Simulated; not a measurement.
Computed with an electronic-structure code, DFT PBE, scalar-relativistic, plane waves, PAW. All cells share a 420 eV cutoff and Γ-centred k meshes spaced about 0.3 Å⁻¹ or finer (0.25 for metals, 2π included). No spin polarisation in the final relaxations.

Temperature and zero-point effects are left out. All come from trial cells, and lower structures may exist.

Question: Which of these relaxed structures of Mg2Ti2O3 is the lowest in energy?
A. Space group R-3m (No. 166), trigonal, a = 2.943 Å, c = 30.089 Å. Around Mg lie 6 O at 2.09–2.10 Å, 9 Mg at 2.94–3.00 Å and 3 Ti at 3.14 Å; around Ti lie 3 O at 2.22 Å, 9 Ti at 2.84–2.94 Å and 3 Mg at 3.14 Å; O on a site of symmetry 3m has 3 Mg at 2.09 Å and 3 Ti at 2.22 Å; O on a site of symmetry -3m has 6 Mg at 2.10 Å.
B. Space group P4/mmm (No. 123), tetragonal, a = 4.256 Å, c = 4.273 Å. Mg on its first site is surrounded by 6 O at 2.13–2.14 Å, 4 Mg at 3.01 Å and 8 Ti at 3.02 Å; around Mg on its second site lie 4 O at 2.13 Å, 4 Mg at 3.01 Å and 8 Ti at 3.02 Å; around Ti lie 4 O at 2.13–2.14 Å, 4 Ti at 3.01 Å and 8 Mg at 3.02 Å; around O on a site of symmetry mmm lie 4 Mg at 2.13 Å and 2 Ti at 2.14 Å; 1 more site not described.
C. Space group P-3m1 (No. 164), trigonal, a = 2.953 Å, c = 10.154 Å. Mg is surrounded by 6 O at 2.14–2.15 Å, 9 Mg at 2.95–3.12 Å and 3 Ti at 3.17 Å; Ti has 3 O at 2.20 Å, 3 Ti at 2.77 Å, 6 Ti at 2.95 Å and 3 Mg at 3.17 Å; around O on a site of symmetry 3m lie 3 Mg at 2.14 Å and 3 Ti at 2.20 Å; O on a site of symmetry -3m has 6 Mg at 2.15 Å.

Answer: A. It has space group R-3m (No. 166); the next, C, with space group P-3m1 (No. 164), lies 87 meV/atom higher. Counting O atoms around Mg and Ti (those within 1.25 times the shortest such distance or 1.15 times the sum of covalent radii), the lowest and the next both have Mg 6, Ti 3.

With atoms moved at random, R-3m and P-3m1 came back. Without a clear test, and held by symmetry: P4/mmm. Some candidate types were left out of the draw beforehand, so a known form may be missing.

Cost: 6 of the runs behind this (PBE cell relaxation; inputs of 7 atoms) needed 21 to 74 s of wall time each (median 36 s), on one thread of Intel Xeon 6975P-C (Granite Rapids). Launch command: `dft run input.yaml --threads 1 --pin off --max-ram 2560MiB --backend cpu --events-out ev --progress --plain --runs-dir out`. The hosts were shared with other jobs. The program was a development build.
